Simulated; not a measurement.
Level of theory: DFT PBE, scalar-relativistic, plane waves, PAW. Cutoff 420 eV, Γ-centred meshes of about 0.25 Å⁻¹ or finer for metals and 0.3 Å⁻¹ for insulators (2π included), Gaussian smearing. No spin polarisation.

These are static total energies at zero pressure.

Two forms of MgCd3O2 were relaxed alike.

A. Space group P-3m1 (No. 164), trigonal, a = 3.222 Å, c = 10.101 Å. Around Mg lie 6 O at 2.18 Å, 6 Mg at 3.22 Å and 6 Cd at 3.25 Å; around Cd on a site of symmetry 3m lie 3 O at 2.41 Å, 3 Cd at 3.03 Å, 6 Cd at 3.22 Å and 3 Mg at 3.25 Å; Cd on a site of symmetry -3m is surrounded by 6 Cd at 3.03 Å and 6 Cd at 3.22 Å; O has 3 Mg at 2.18 Å and 3 Cd at 2.41 Å.

B. Space group P4mm (No. 99), tetragonal, a = 3.046 Å, c = 10.285 Å. Mg has 1 O at 1.99 Å, 4 O at 2.19 Å, 4 Mg at 3.05 Å and 8 Cd at 3.46–3.54 Å; Cd on its first site has 4 O at 2.31 Å, 4 Cd at 3.05 Å, 1 O at 3.24 Å, 4 Cd at 3.30 Å and 4 Mg at 3.54 Å; around Cd on its second site lie 1 O at 2.29 Å, 8 Cd at 3.05–3.12 Å and 4 Mg at 3.46 Å; Cd on its third site is surrounded by 12 Cd at 3.05–3.30 Å and 1 O at 3.33 Å; O on its first site has 4 Mg at 2.19 Å and 1 Cd at 2.29 Å; 1 more site not described.

Problem. Which form is favoured at zero pressure, and by what margin per atom?

Solution. A is lower, by 83 meV/atom. A has space group P-3m1 (No. 164), 15.1 Å³/atom and no gap on its mesh; B has space group P4mm (No. 99), 15.9 Å³/atom and no gap. Counting O atoms around Cd and Mg (those within 1.25 times the shortest such distance or 1.15 times the sum of covalent radii, 1.27 where that leaves under three; a plus sign parts nearer from farther groups; the shortest distance is added where it exceeds 1.18 times the sum of covalent radii; a slash parts the counts of unlike sites), A has Mg 6, Cd 3/6+6 from 4.3 Å and B has Mg 1+4, Cd 1/1 from 3.3 Å/4. The denser one is the lower, and pressure would at first widen the difference. Both come from trial cells of a structure search.

Trial moments fell under 0.15 μB along the way in P-3m1 and P4mm; another start might hold them. With atoms moved at random, A came back. B had no clear such test and can be a saddle point.

Wall-clock times, where recorded: PBE single point (4 runs, 6 atoms), 24 to 60 s each on one thread; PBE cell relaxation (2 runs, 6 atoms), 3.5 to 9.8 min each on one thread; PBE phonon run, 39 min on 3 threads. They ran on AMD EPYC (Zen 3). Launch command of the longest: `dft run input.yaml --threads 3 --pin off --max-ram 7680MiB --backend cpu --events-out ev --progress --plain --runs-dir out`. Each time covers all that its run computed. The hosts were shared, so the times are rough. The program was a development build.
